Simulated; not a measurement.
# An added N started as a split pair with a N atom in zincblende BN, 129 atoms, charge +1

All numbers come from an electronic-structure code (PAW, plane waves, no spin–orbit coupling) at the single k point (¼, ¼, ¼) without its symmetry partners. The atoms were relaxed with PBEsol in a fixed cell; other functionals are single points on those atoms unless said otherwise. The valence top and gap of the host come from its small cell on a dense mesh, with the band extrema sought between the mesh points, lined up by the mean potential, PBEsol gap 4.30 eV, HSE06 gap 5.80 eV. The charge correction uses an assumed dielectric constant of 7.1.

Cell: a = 10.199 Å, b = 10.199 Å, c = 10.199 Å, α = 60.00°, β = 60.00°, γ = 60.00°.

Nearest atoms after relaxation, from the placed atom (for vacancies from the middle of the vacant sites): N at 1.23 Å, B at 1.47 Å, B at 1.47 Å, N at 2.19 Å, N at 2.20 Å, B at 2.21 Å, B at 2.22 Å, N at 2.29 Å.

Chemical potentials μ are those of reference phases of the elements at zero temperature by the same functional (the usual solids, diamond for C, grey Sn, and the molecules H2, N2, O2, F2, Cl2, Br2 and S8).

| functional | E(defect) − E(host) − Σ nμ + q·E_VBM (eV) | monopole (eV) | alignment (eV) | formation energy at E_F = VBM (eV) | moment (μB) | wall time, shared host |
| --- | --- | --- | --- | --- | --- | --- |
| PBEsol | 7.52 | 0.32 | 0.06 | 7.90 | 0 (no spin) | 2.9 min on 7 threads of Neoverse-V2 (relaxation) |

Estimate the formation energy and moment that HSE06 gives on these atoms.

7.97 eV at E_F = VBM (7.58 eV before the monopole term 0.32 eV and the alignment 0.07 eV), moment 0 (no spin).

HSE06 one-electron levels near the gap (the ten most localised at most), from the host's valence top, not corrected for the charge's images:

| level (eV) | spin | filling | atoms sharing it | element of the atom with most weight |
| --- | --- | --- | --- | --- |
| -0.22 | both | 2.00 | 15.1 | N |
| -0.08 | both | 2.00 | 93.2 | spread |
| -0.07 | both | 2.00 | 52.6 | spread |
| 2.05 | both | 0.00 | 5.1 | N |
| 5.96 | both | 0.00 | 107.1 | spread |

All elements are taken at their own reference at once; growth conditions shift these energies, within the limits that competing phases set.

One k point and a cell of this size can leave errors of several tenths of an eV in such numbers.
